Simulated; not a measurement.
Trial structure of Mo2C, not yet relaxed:

```
Mo C
1.0
     0.00000    3.19222    3.19222
     3.19222    0.00000    3.19222
     3.19222    3.19222    0.00000
Mo C
2 1
Direct
  0.75000 0.75000 0.75000
  0.25000 0.25000 0.25000
  0.00000 0.00000 0.00000
```

These are results of DFT PBE, scalar-relativistic, plane waves, PAW, not measurements. Settings: cutoff 420 eV, Γ-centred mesh 6×6×6 on the computed 3-atom cell, Gaussian smearing of 0.10 eV; no spin polarisation.

The zero of energy is the elements' standard structures at the same level; no fitted shifts are applied.

Q: How far from equilibrium is it?

A: The pressure is -42.6 GPa (it wants to contract), the largest force is 0.00 eV/Å (symmetry fixes the atoms), and the energy is +2.67 eV/atom against the elements. The shortest distance is 2.76 Å.

Q: Is it a good guess?

A: A poor one: relaxing gains about 2.0 eV/atom (the start's value is from the coarse mesh, so the gain is rough) in 9 ionic steps and ends at +0.66 eV/atom on the finer mesh. The symmetry stays Fm-3m (No. 225). The end has the anti-fluorite type. The volume per atom shrinks by 41.6 %, from 21.7 to 12.7 Å³. The shortest distance goes from 2.76 Å (Mo–C) to 2.31 Å (Mo–C). Conventional cell: a = 5.338 Å. Around Mo lie 4 C at 2.31 Å and 6 Mo at 2.67 Å; C has 8 Mo at 2.31 Å.

The last run used a 16×16×16 mesh for its 3-atom cell and Gaussian smearing of 0.10 eV. The reference form of C is held partly by dispersion forces, which this level lacks. The relaxation can't lower the symmetry of the start, and the grade says only how near the guess is to its own end. A structure relaxed within its symmetry needn't be a true minimum. Another cell of Mo2C relaxed alike, in R-3m, lies 0.73 eV/atom lower, so this cell isn't the stable form at this level.

Wall time of the runs with 3 atoms in the input, where recorded: PBE single point (2 runs), 1.1 to 2.9 s each; PBE cell relaxation (3 runs), 8.3 s to 1.9 min each. They ran on one thread of Arm Neoverse V2. Launch command: `dft run input.yaml --threads 1 --pin off --max-ram 2048MiB --backend cpu --events-out ev --progress --plain --runs-dir out`. The times give a sense of scale, and aren't a controlled comparison. The hosts were shared with other jobs. The program was a development build.
